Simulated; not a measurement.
Relaxation: CuMoS₂

The input file (plane waves):

```yaml
crystal:
  lattice:
    - [3.49259556, 0.0, 0.0]
    - [-1.74629778, 3.02467901, 0.0]
    - [0.0, -2.01644905, 6.25273176]
  atoms:
    - { symbol: Cu, position: [0.1481, 0.2962, 0.4443], spin: 1, spin_axis: [-0.46955, -0.17324, -0.86574] }
    - { symbol: Mo, position: [0.0, 0.0, 0.0], spin: 2, spin_axis: [-0.46955, -0.17324, -0.86574] }
    - { symbol: S, position: [0.2657, 0.5314, 0.7971] }
    - { symbol: S, position: [0.7425, 0.485, 0.2275] }
kpoints:
  mp_grid: { grid: [6, 6, 6], shift: [0, 0, 0] }
magnetization:
  noncollinear: true
  spin_orbit: true
scf:
  occupations: { method: cold, width: 0.0278 }
  lower_state_search: "off"
hamiltonian:
  pseudopotentials: { kind: paw_fr }
  xc: pbesol
  hubbard:
    projectors: all-electron-ortho-atomic
    sites: [{ species: Cu, l: d, u: 6.41, j: 0.43 }]
basis:
  ecutwfc: 420
  fft_grid_basis: typed
relax:
  max_steps: 60
  f_tol: 0.03
output:
  forces: true
  stress: true
  eigenvalues: true
  bader: true
  populations: true
  elf: true
  write_potential: true
  volumetric_format: npy
  dos:
    e_range: [-12, 8]
    de: 0.05
    projected: { site_lists: { Cu: [Cu], Mo: [Mo], S: [S] } }
    method: { smearing: { sigma: 0.1, scheme: gaussian } }
  write_density: true
checkpoint:
  read: saved_state
```

Launch command:

```bash
dft run input.yaml --threads 2 --pin off --max-ram 2560MiB --backend cpu --events-out ev --progress --plain --runs-dir out
```

Origin of the cell: a known structure type with other elements, at an estimated volume, so it need not be a known compound.

The saved state is a converged single point of the same cell.

Steps:

| step | ΔF (meV/atom) | max force component (eV/Å) | SCF iterations | step was |
| --- | --- | --- | --- | --- |
| 1 | 0.0 | 1.613 | 26 | accepted |
| 2 | -27.4 | 0.371 | 12 | accepted |
| 3 | -29.6 | 0.154 | 14 | accepted |
| 4 | -30.1 | 0.059 | 14 | accepted |
| 5 | -30.2 | 0.003 | 12 | accepted |

The starting structure.

Space group R3m (No. 160); the run's cell has a = 3.493 Å, b = 3.493 Å, c = 6.570 Å, α = 105.41°, β = 90.00°, γ = 120.00°. Shortest distances: Cu–S 2.21 Å, Mo–S 2.38 Å, Cu–Mo 2.78 Å, S–S 3.36 Å, Cu–Cu 3.49 Å, Mo–Mo 3.49 Å.

After:

Space group R3m (No. 160); the run's cell has a = 3.493 Å, b = 3.493 Å, c = 6.570 Å, α = 105.41°, β = 90.00°, γ = 120.00°. Shortest distances: Cu–S 2.18 Å, Mo–S 2.44 Å, Cu–Mo 2.70 Å, Cu–Cu 3.49 Å, Mo–Mo 3.49 Å, S–S 3.49 Å.

```
CELL_PARAMETERS angstrom
3.49260 0.00000 0.00000
-1.74630 3.02468 0.00000
0.00000 -2.01645 6.25273
ATOMIC_POSITIONS crystal
Cu 0.14556 0.29111 0.43667
Mo 0.00152 0.00303 0.00455
S 0.26152 0.52304 0.78455
S 0.74771 0.49542 0.24312
```

```yaml
Free_energy_lowered_by: 30.2 meV/atom
Final_pressure: -4.20 GPa
Relaxation_steps_listed: 5
```

Caveats: a starting moment was lost; no moments, though an odd count or open d shells may carry them; the SCF threshold is looser than advised for a stress; the k mesh is coarse if the cell is a metal.

Time: 35 min on 2 threads of Arm Neoverse V1, on a shared host, peak memory 2.3 GiB, from a saved density.
